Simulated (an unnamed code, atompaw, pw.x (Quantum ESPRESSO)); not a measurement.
**Equation-of-state test of one PAW (atompaw) potential (Ti)**

Ti, PAW, made with atompaw 4.2.0.5 (PBE, scalar-relativistic). Core [Ne], reference 3s2 3p6 3d2 4s2 4p0. Waves: 3s (bound): rc 1.60 bohr; 4s (bound): rc 2.35 bohr; 3p (bound): rc 1.35 bohr; 4p (bound, empty): rc 2.15 bohr; 3d (bound): rc 2.35 bohr; 3d channel at 1.45 Ry: rc 2.35 bohr. Local part: troulliermartins scheme with l = 3 at 0 Ry, radius 1.12 bohr. Core correction: smooth core density matched at 2.25 bohr. Augmentation charge: besselshape compensation charge, radius 2.10 bohr; PAW radius 2.35 bohr; waves and projectors: modrrkj vanderbiltortho.

Atomic tests: cutoffs needed: 35 Ry and 70 Ry (the cutoffs (Ry, on a coarse ladder) from which the occupation-weighted sum of valence levels, in a spherical-Bessel basis at the reference potential, stays within 10 and 1 mRy of its value at 400 Ry); ghost test: no extra level below or beside the all-electron valence levels (s, p, d, f tested) (spherical-Bessel basis up to 400 Ry, 20 bohr box); lowest eigenvalue of the overlap operator: 0.59 (p channel).

Crystal test: bcc Ti in pw.x 7.5, no spin, 14³ k-points, Fermi–Dirac smearing 0.01 Ry, cutoffs 85/850 Ry. The lattice is a test structure that the element need not adopt, and mesh and smearing are coarse.

pw.x input:

```
&control
  calculation='scf', prefix='x', pseudo_dir='./', outdir='./tmp', tstress=.true., disk_io='none'
/
&system
  ibrav=0, nat=1, ntyp=1, ecutwfc=85, ecutrho=850, nbnd=14,
  occupations='smearing', smearing='fd', degauss=0.01
/
&electrons
  conv_thr=1e-09, mixing_beta=0.4, electron_maxstep=70
/
ATOMIC_SPECIES
Ti 1.0 Ti.UPF
CELL_PARAMETERS angstrom
  -1.63062743 1.63062743 1.63062743
  1.63062743 -1.63062743 1.63062743
  1.63062743 1.63062743 -1.63062743
ATOMIC_POSITIONS crystal
Ti 0.0000 0.0000 0.0000
K_POINTS automatic
14 14 14 0 0 0
```

```bash
pw.x < Ti.scf.in > Ti.scf.out
```

Question: How does the run end?

Answer: It converges; the pressure is 6.49 GPa against 0.23 GPa from all-electron LAPW. This is a poor potential for the solid. The log shows:

```
     number of Kohn-Sham states=           14
     kinetic-energy cutoff     =      85.0000  Ry
     charge density cutoff     =     850.0000  Ry
     scf convergence threshold =      1.0E-09
     Exchange-correlation= SLA PW PBX PBC
     number of k points=   104  Fermi-Dirac smearing, width (Ry)=  0.0100
     iteration #  1     ecut=    85.00 Ry     beta= 0.40
     total energy              =    -183.66424231 Ry
     estimated scf accuracy    <       0.02771987 Ry
     iteration #  2     ecut=    85.00 Ry     beta= 0.40
     total energy              =    -183.67082066 Ry
     estimated scf accuracy    <       0.00108789 Ry
     iteration #  3     ecut=    85.00 Ry     beta= 0.40
     total energy              =    -183.67110238 Ry
     estimated scf accuracy    <       0.00032524 Ry
     iteration #  4     ecut=    85.00 Ry     beta= 0.40
     total energy              =    -183.67112791 Ry
     estimated scf accuracy    <       0.00000262 Ry
     iteration #  5     ecut=    85.00 Ry     beta= 0.40
     total energy              =    -183.67113041 Ry
     estimated scf accuracy    <       0.00000235 Ry
     iteration #  6     ecut=    85.00 Ry     beta= 0.40
     total energy              =    -183.67113075 Ry
     estimated scf accuracy    <       0.00000003 Ry
     iteration #  7     ecut=    85.00 Ry     beta= 0.40
     total energy              =    -183.67113079 Ry
     estimated scf accuracy    <       0.00000002 Ry
     iteration #  8     ecut=    85.00 Ry     beta= 0.40
     total energy              =    -183.67113078 Ry
     estimated scf accuracy    <       0.00000004 Ry
     iteration #  9     ecut=    85.00 Ry     beta= 0.40
     the Fermi energy is    13.2626 ev
!    total energy              =    -183.67113079 Ry
     estimated scf accuracy    <          2.2E-11 Ry
     smearing contrib. (-TS)   =      -0.01065947 Ry
     convergence has been achieved in   9 iterations
          total   stress  (Ry/bohr**3)                   (kbar)     P=       64.87
     Message from routine punch:
     Nothing written, as per user request (disk_io='none')
```

Cost: one of the runs behind this, made with atompaw, took 9.2 s (wall time) on one thread of Intel Xeon Platinum 8259CL. The command was `atompaw < Ti.input > Ti.log`. The machine was shared with other jobs, which can slow a run.
